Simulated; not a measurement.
The elements of this relaxed trial crystal are hidden behind letters.

```
lattice vectors (Å)
   3.0696    1.7722    5.2057
  -3.0696    1.7722    5.2057
   0.0000   -3.5444    5.2057
fractional positions
X 0.6381 0.6381 0.6381
X 0.8625 0.8625 0.8625
X 0.3653 0.3653 0.3653
Z 0.1447 0.1447 0.1447
Q 0.7740 0.4413 0.0339
Q 0.5238 0.9623 0.2540
Q 0.9623 0.2540 0.5238
Q 0.0339 0.7740 0.4413
Q 0.4413 0.0339 0.7740
Q 0.2540 0.5238 0.9623
```

Method: DFT PBE, scalar-relativistic, plane waves, PAW. Cutoff 420 eV, Γ-centred 6×6×6 mesh (10-atom cell), Gaussian smearing of 0.02 eV, no spin polarisation.

```
Space group                               : R3 (No. 146)
Conventional cell                         : a = 6.139 Å, c = 15.617 Å
Volume per atom                           : 16.99 Å³
Density                                   : 5.88 g/cm³
Energy over the elements                  : −3.399 eV/atom
Gap on the 6×6×6 mesh of the 10-atom cell : 3.93 eV
```

Energies are uncorrected and count from the elements' standard states at the same level.

Task: X is a lanthanide, Z is a d-block element of period 5 and Q is a p-block element of period 2. Which elements are they?

Result: X = La, Z = Y, Q = O, so the formula is La3YO6. Density times volume gives a mean mass of 5.88 × 16.99/1.6605 = 60.2 u per atom, and this set has 60.2 u. Around La on its first site lie 3 O at 2.37 Å, 3 O at 2.52 Å, 4 La at 3.51–3.67 Å, 3 La at 3.93 Å, 6 O at 4.08–4.14 Å, 1 La at 4.26 Å and 6 Y at 4.34–4.46 Å; Y has 6 O at 2.28–2.35 Å, 4 La at 3.44–3.63 Å, 3 La at 3.96 Å, 6 O at 4.21–4.26 Å and 7 La at 4.34–4.46 Å; O on its first site is surrounded by 1 Y at 2.28 Å and 3 La at 2.41–2.54 Å; 3 more sites not described. Other sets within the hints have nearly the same mass, so mass alone doesn't settle it; this one was computed.

Kohn–Sham gaps at this level usually fall short of measured ones. A later test with randomly moved atoms came back to the same energy, though modes that don't fit the test's cell weren't probed.

Wall-clock times with 10 atoms in the input, where recorded: PBE single point, 1.1 s; PBE cell relaxation (2 runs), 9.3 to 21 s each. They ran on 4 threads of Intel Xeon 6975P-C (Granite Rapids). Launch command: `dft run input.yaml --threads 4 --pin off --max-ram 8192MiB --backend cpu --events-out ev --progress --plain --runs-dir out`. The times give a sense of scale, and aren't a controlled comparison. The hosts were shared, and the program was a development build.
